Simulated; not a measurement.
All numbers below come from DFT PBE, scalar-relativistic, plane waves, PAW. All cells share a 420 eV cutoff and Γ-centred k meshes spaced about 0.3 Å⁻¹ or finer (0.25 for metals, 2π included). No spin polarisation.

This relaxed BaHgI4 cell comes from a structure search over trial cells.

```
CELL_PARAMETERS angstrom
7.78658 0.00000 -0.05598
0.00000 4.72442 0.00000
-0.06719 0.00000 8.28040
ATOMIC_POSITIONS crystal
Ba 0.00000 0.50000 0.50000
Hg 0.00000 0.00000 0.00000
I 0.23891 0.00000 0.30110
I 0.77707 0.50000 0.13489
I 0.22293 0.50000 0.86511
I 0.76109 0.00000 0.69890
```

Wave vectors count in units of this cell's reciprocal vectors.

Question: Is this structure dynamically stable, and if not, what does it turn into?

Answer: No. The phonons on a 1×2×1 q mesh of the computed 6-atom cell go imaginary, to 39i cm⁻¹ at q = (0.00, 0.00, 0.00). With atoms moved at random and symmetry off, it falls by 49 meV/atom into P1 (No. 1). Conventional cell: a = 5.048 Å, b = 7.603 Å, c = 8.953 Å, α = 90.3°, β = 101.7°, γ = 98.3°. Ba has 6 I at 3.34–3.58 Å; Hg is surrounded by 2 I at 2.70–2.72 Å and 1 I at 2.96 Å; I on its first site is surrounded by 2 Ba at 3.34–3.35 Å; around I on its second site lie 1 Hg at 2.70 Å and 1 Ba at 3.57 Å; 2 more sites not described.

```
Ba Hg I
1.0
     5.04839    0.00000    0.00000
    -1.09215    7.52433    0.00000
    -1.82161   -0.30897    8.76035
Ba Hg I
1 1 4
Direct
  0.52508 0.03342 0.50894
  0.95293 0.94966 0.05811
  0.12270 0.29613 0.62660
  0.59194 0.75621 0.83123
  0.39852 0.20590 0.13441
  0.90882 0.75868 0.34073
```

No dispersion correction is applied, so the spacing and binding between layers, chains or molecules are poorly described. Spin–orbit coupling, which can matter for Hg and I, is left out.

Wall time of the runs, where recorded: PBE cell relaxation (2 runs, 6 atoms), 5.4 to 7.4 min each on 1 to 4 threads; PBE phonon run, 19 min on 3 threads. They ran on Arm Neoverse V1. Launch command of the longest: `dft run input.yaml --threads 3 --pin off --max-ram 7680MiB --backend cpu --events-out ev --progress --plain --runs-dir out`. Each time covers all that its run computed. The hosts were shared with other jobs. The program was a development build.
